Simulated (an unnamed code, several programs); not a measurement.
GaBSb2 as one 8-atom ordering (I-42d) on the zincblende lattice, relaxed with r2SCAN in the unnamed code (plane waves, PAW): the symmetry is I-42d (No. 122, tetragonal); conventional cell a = 5.728 Å, c = 11.163 Å, 22.89 Å³ an atom. Around B lie 4 Sb at 2.31 Å; around Sb lie 2 B at 2.31 Å and 2 Ga at 2.63 Å; around Ga lie 4 Sb at 2.63 Å. The cell was then scaled with its shape and fractional coordinates held, which makes it stiffer than a relaxed compression. These are computed values for a spin-unpolarised cell that may be hypothetical; none is a measurement.

```tsv
V (Å³/atom)	E (meV/atom)
21.519	21.28
22.206	5.01
22.893	0.00
24.266	17.13
```

Task: Pass a cubic E = c₀ + c₁u + c₂u² + c₃u³, with u = V − 22.721 Å³, through these points.

Result: c₀ = 0.29, c₁ = -3.476, c₂ = 10.617, c₃ = -0.8490 (meV and Å³).

Task: Where is the minimum, and what bulk modulus follows?

Result: dE/du = 0 at u = +0.167, so V₀ = 22.89 Å³. B = V₀ d²E/dV² = 22.89 × (2c₂ + 6c₃u) = 22.89 × 20.383 = 467 meV/Å³, and 1 meV/Å³ is 0.16022 GPa: 75 GPa. A third-order Birch-Murnaghan fit to all five points gives 22.89 Å³ and 74 GPa.

Task: Predict the energy and the pressure at the withheld volume, 23.580 Å³.

Result: With u = +0.859: E ≈ 4.60 meV and P = −dE/dV ≈ -2.06 GPa. The run gives 4.53 meV and, from its stress, -2.05 GPa.

Timing: 5 of the runs behind this (r2SCAN single point; inputs of 8 atoms) took 28 to 31 s of wall time each (median 30 s), on 2 threads of Arm Neoverse V2. Launch command: `dft run input.yaml --threads 2 --pin off --max-ram 3686MiB --backend cpu --events-out ev --progress --plain --runs-dir out`. The hosts were shared, so the times are rough. The unnamed code was a development build.
